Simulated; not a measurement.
All numbers below come from DFT PBE, scalar-relativistic, plane waves, PAW. Settings: cutoff 420 eV, Γ-centred meshes spaced at most about 0.3 Å⁻¹, and about 0.25 Å⁻¹ or finer for metals (2π included), Gaussian smearing. No spin polarisation.

Each guess is relaxed in cell and atoms at zero pressure, on a coarse mesh first where it starts far from rest and then on a converged one. The steps can't lower the symmetry of the start, but it can rise. Energies are static (0 K, no zero-point motion).

Two unrelaxed guesses for LaNb2N2:

A.

Space group P-3m1 (No. 164). a = 4.021 Å, b = 4.021 Å, c = 6.678 Å, α = 90.00°, β = 90.00°, γ = 120.00°
```tsv
atom	site	symmetry	x	y	z
La	1a	-3m.	0.0000	0.0000	0.0000
Nb	2d	3m.	0.3333	0.6667	0.6319
N	2d	3m.	0.3333	0.6667	0.2520
```

B.

Space group P4/mbm (No. 127). a = 5.941 Å, b = 5.941 Å, c = 3.849 Å, α = 90.00°, β = 90.00°, γ = 90.00°
| atom | site | symmetry | x | y | z |
| --- | --- | --- | --- | --- | --- |
| La | 2a | 4/m.. | 0.0000 | 0.0000 | 0.0000 |
| Nb | 4h | m.2m | 0.3629 | 0.8629 | 0.5000 |
| N | 4h | m.2m | 0.1618 | 0.6618 | 0.5000 |

Question: Where do they end, and which end is lower?

Answer: A ends lower, by 0.56 eV/atom. A: P-3m1 at 18.7 Å³/atom → P-3m1 at 15.3 Å³/atom; B: P4/mbm at 13.6 Å³/atom → P4/mbm at 18.3 Å³/atom. Counting N atoms around La and Nb (those within 1.25 times the shortest such distance or 1.15 times the sum of covalent radii), the end of A has La 6, Nb 4 and the end of B has La 8, Nb 3. End of A. Conventional cell: a = 3.615 Å, c = 6.753 Å. La is surrounded by 6 N at 2.85 Å and 6 Nb at 3.25 Å; Nb is surrounded by 3 N at 2.16 Å, 1 N at 2.32 Å, 3 Nb at 2.73 Å and 3 La at 3.25 Å; N has 3 Nb at 2.16 Å, 1 Nb at 2.32 Å and 3 La at 2.85 Å. End of B. Conventional cell: a = 6.972 Å, c = 3.757 Å. La is surrounded by 8 Nb at 3.26 Å and 8 N at 3.27 Å; around Nb lie 3 N at 2.03–2.05 Å, 1 Nb at 2.93 Å and 4 La at 3.26 Å; around N lie 3 Nb at 2.03–2.05 Å, 1 N at 2.87 Å and 4 La at 3.27 Å.

Ends held by symmetry can be saddle points. Neither end is the lowest form computed: that has space group I4/mmm (No. 139) and lies 41 meV/atom below the better end. A magnetic state wasn't ruled out in cells without spin, among them P-3m1.

Some candidate types were left out of the draw beforehand, so a known form may be missing.
